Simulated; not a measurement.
input.yaml

```yaml
crystal:
  lattice:
    - [-2.7646851969, 2.7679362719, 1.2198680479]
    - [2.7679362719, -2.7646851969, 1.2198680479]
    - [1.5509598963, 1.5509598963, -1.2139136979]
  atoms:
    - { symbol: Fe, position: [9.62915e-05, 0.9999037085, 1.0], spin: 2.5 }
    - { symbol: Fe, position: [0.7499037085, 0.2500962915, 0.5], spin: -2.5 }
hamiltonian:
  xc: pbe
  pseudopotentials:
    kind: paw
    paw:
      Fe: "pseudopotentials/Fe.paw"
basis:
  ecutwfc: 420
  fft_grid_basis: typed
kpoints:
  mp_grid: { grid: [25, 25, 23], shift: [0, 0, 0] }
magnetization:
  spin_polarized: true
scf:
  occupations: { method: fermi_dirac, width: 0.05 }
output:
  write_density: true
  write_potential: true
  elf: true
  volumetric_format: npy
```

and its output:

```
Engine: dft, x86_64-unknown-linux-gnu
Pseudopotentials: kind: paw
Pseudopotential: Fe, paw, valence charge 16, recommended cutoff 420 eV (normal) 
Functional definition: PBE
  parameter kappa = 0.804
  parameter beta = 0.06672455060314922
  exchange = pbe_x(kappa = kappa, mu = beta*pi^2/3)
  correlation = pbe_c(beta = beta)
Crystal: 2 atoms, lattice volume = 20.957 Å³
Basis set: ecut = 420 eV, 407 PW (Γ)
Bands: 23, of which v1, the nominal top of the filled ones, is band 16 counted from 1 (15 counted from 0)
Symmetry: 2 space group operations
Space group: C2 (ITA 5), of the structure as read, at distance tolerance 2.8e-5 Å
Magnetic group: BNS 15.88 (UNI 95), of the structure as read, at distance tolerance 2.8e-5 Å
k-points: 3744 of 14375 (time reversal used)
Non-local potential: Fe, projectors of the file, l = 0: 3, l = 1: 2, l = 2: 3, l = 3: 1
PAW form: soft (Blöchl's): semilocal exchange-correlation on the pseudo side does not see the compensation charge
PAW one-centre angular grid: Fe, 590 points (default); XC on 64 Gauss nodes
Initial density: superposition of atomic densities (chi_scale 0.1, normalization cell)
Starting moments: Σ|m| = 5 μB on 2 of 2 sites
Starting magnetic order: antiferromagnet; an inversion exchanges its spin sublattices: spin-degenerate at every k-point
Initial wavefunctions: pseudopotential atomic-orbital guess
Functional: x = pbe(κ = 0.804, μ = 0.2195149727645171), c = pbe(β = 0.06672455060314922)
SCF iter   1: F=—  HF=-8961.320758 eV  |F-HF|=—  |Δ(HF+E_count)|=         —  Δρ=1.77e-1 (↑1.77e-1 ↓1.77e-1)  dr2=4.13e0  dr2_m=4.51e0  M=0.000 μB ∫|m|=2.192 μB  β_m=0.30  ethr=3.10e-3  ⟨swp⟩=5.4  Hψ=668210  notcnv=0  defer=1035
Mixer restart at iter 1: flushing history
SCF iter   2: F=—  HF=-8959.345177 eV  |F-HF|=—  |Δ(HF+E_count)|=    1.98e0  Δρ=8.60e-2 (↑8.60e-2 ↓8.60e-2)  dr2=4.73e-1  dr2_m=1.27e0  M=-0.000 μB ∫|m|=2.566 μB  β_m=0.43  ethr=3.10e-3  ⟨swp⟩=3.6  Hψ=378399  notcnv=0  defer=4882
SCF iter   3: F=—  HF=-8959.947523 eV  |F-HF|=—  |Δ(HF+E_count)|=   6.02e-1  Δρ=4.36e-2 (↑4.36e-2 ↓4.36e-2)  dr2=4.33e-2  dr2_m=3.52e-1  M=-0.000 μB ∫|m|=2.438 μB  β_m=0.58  ethr=1.48e-3  ⟨swp⟩=2.2  Hψ=222282  notcnv=0  defer=4882
SCF iter   4: F=—  HF=-8960.387479 eV  |F-HF|=—  |Δ(HF+E_count)|=   4.40e-1  Δρ=1.35e-2 (↑1.35e-2 ↓1.35e-2)  dr2=3.77e-3  dr2_m=3.39e-2  M=0.000 μB ∫|m|=2.102 μB  β_m=0.79  ethr=1.35e-4  ⟨swp⟩=3.0  Hψ=393943  notcnv=0  defer=4528
SCF iter   5: F=—  HF=-8960.363456 eV  |F-HF|=—  |Δ(HF+E_count)|=   2.40e-2  Δρ=1.20e-2 (↑1.20e-2 ↓1.20e-2)  dr2=7.88e-2  dr2_m=6.08e-4  M=0.000 μB ∫|m|=1.698 μB  β_m=0.79  ethr=1.18e-5  ⟨swp⟩=3.1  Hψ=395266  notcnv=0  defer=4276
SCF iter   6: F=—  HF=-8960.387869 eV  |F-HF|=—  |Δ(HF+E_count)|=   2.44e-2  Δρ=2.62e-3 (↑2.55e-3 ↓2.62e-3)  dr2=1.02e-4  dr2_m=1.25e-3  M=0.000 μB ∫|m|=1.907 μB  β_m=0.89  ethr=1.18e-5  ⟨swp⟩=2.9  Hψ=385100  notcnv=0  defer=3956
SCF iter   7: F=—  HF=-8960.388081 eV  |F-HF|=—  |Δ(HF+E_count)|=   2.12e-4  Δρ=1.22e-3 (↑1.22e-3 ↓1.04e-3)  dr2=8.04e-4  dr2_m=2.47e-5  M=-0.000 μB ∫|m|=1.866 μB  β_m=0.76  ethr=3.19e-7  ⟨swp⟩=2.0  Hψ=322653  notcnv=0  defer=3888
SCF iter   8: F=—  HF=-8960.388054 eV  |F-HF|=—  |Δ(HF+E_count)|=   2.64e-5  Δρ=7.35e-4 (↑6.72e-4 ↓7.35e-4)  dr2=3.58e-4  dr2_m=2.80e-6  M=0.001 μB ∫|m|=1.865 μB  β_m=0.55  ethr=3.19e-7  ⟨swp⟩=2.0  Hψ=290919  notcnv=0  defer=3888
SCF iter   9: F=—  HF=-8960.388065 eV  |F-HF|=—  |Δ(HF+E_count)|=   1.02e-5  Δρ=2.82e-4 (↑2.52e-4 ↓2.82e-4)  dr2=5.15e-5  dr2_m=1.35e-6  M=-0.000 μB ∫|m|=1.869 μB  β_m=0.43  ethr=3.19e-7  ⟨swp⟩=2.0  Hψ=256640  notcnv=0  defer=3887
SCF iter  10: F=—  HF=-8960.388092 eV  |F-HF|=—  |Δ(HF+E_count)|=   2.71e-5  Δρ=3.95e-5 (↑3.55e-5 ↓3.95e-5)  dr2=1.73e-7  dr2_m=1.61e-7  M=0.000 μB ∫|m|=1.872 μB  β_m=0.71  ethr=1.61e-7  ⟨swp⟩=2.1  Hψ=223062  notcnv=0  defer=3886
SCF iter  11: F=—  HF=-8960.388092 eV  |F-HF|=—  |Δ(HF+E_count)|=   2.42e-7  Δρ=1.38e-5 (↑1.38e-5 ↓9.43e-6)  dr2=3.81e-8  dr2_m=1.30e-8  M=0.000 μB ∫|m|=1.873 μB  β_m=0.85  ethr=5.41e-10  ⟨swp⟩=2.1  Hψ=291358  notcnv=0  defer=3886
SCF iter  12: F=—  HF=-8960.388092 eV  |F-HF|=—  |Δ(HF+E_count)|=   8.74e-9  Δρ=2.37e-6 (↑1.90e-6 ↓2.37e-6)  dr2=4.61e-10  dr2_m=7.08e-10  M=0.000 μB ∫|m|=1.873 μB  β_m=0.89  ethr=1.19e-10  ⟨swp⟩=2.1  Hψ=231807  notcnv=0  defer=3886
```

The run was cut off at its time limit.
